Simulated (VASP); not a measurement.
Runs of VASP 6.6.1 on VS2. The structure is trigonal, space group P-3m1 (No. 164). Conventional cell: a = 3.464 Å, b = 3.464 Å, c = 5.588 Å, α = 90.00°, β = 90.00°, γ = 120.00°. Around V (site symmetry -3m) lie 6 S at 2.45 Å. S (site symmetry 3m) has 3 V at 2.45 Å as nearest neighbours. The cell was built by a generator and isn't the measured one.

| level | gap on the mesh (eV) | pressure (GPa) | moment (μB) | relaxed volume (Å³/atom) | largest force (eV/Å) |
| --- | --- | --- | --- | --- | --- |
| PBEsol+rVV10 | none | 0.0 | 0.00 | 15.92 | 0.01 |
| PBEsol | none | 0.0 | 0.10 | 16.06 | 0.02 |
| PBEsol+D3(BJ) | none | 0.0 | 0.00 | (a) | - |
| PBEsol+D4 | none | 0.0 | 0.00 | 15.42 | 0.01 |
| PBEsol+D3 | none | 0.1 | 0.00 | (b) | - |

Alike in all rows: task relaxation of cell and atoms; potentials or basis VASP PAW PBE potentials, release 64 (V_sv, S); spin collinear, ferromagnetic start; cell relaxed; k mesh 7 × 7 × 4; cutoff (eV) 600; smearing fermi-dirac 0.05 eV.

**Question.** Fill in the values left out.

**Answer.** (a) 14.85; (b) 15.38.

Caveats: the volume moved by over 15 % at a fixed basis, so the end points are rough; the PAW data sets were made with another functional, which shifts forces and pressure a little; pairwise dispersion overbinds metals, which lowers pressure and volume (some runs).

A gap of «none» marks a metal or a gap under the smearing width.

Run times: 5 timed runs behind this (inputs of 3 atoms) took 10 to 21 min of wall time each (median 16 min), on one MPI rank of Intel Xeon Platinum 8488C (Sapphire Rapids). Of these: PBEsol cell relaxation, 10 min; PBEsol+D4 cell relaxation, 13 min; PBEsol+D3 cell relaxation, 16 min; PBEsol+D3(BJ) cell relaxation, 16 min. The times give a sense of scale, and aren't a controlled comparison. The hosts were shared, so the times are rough.
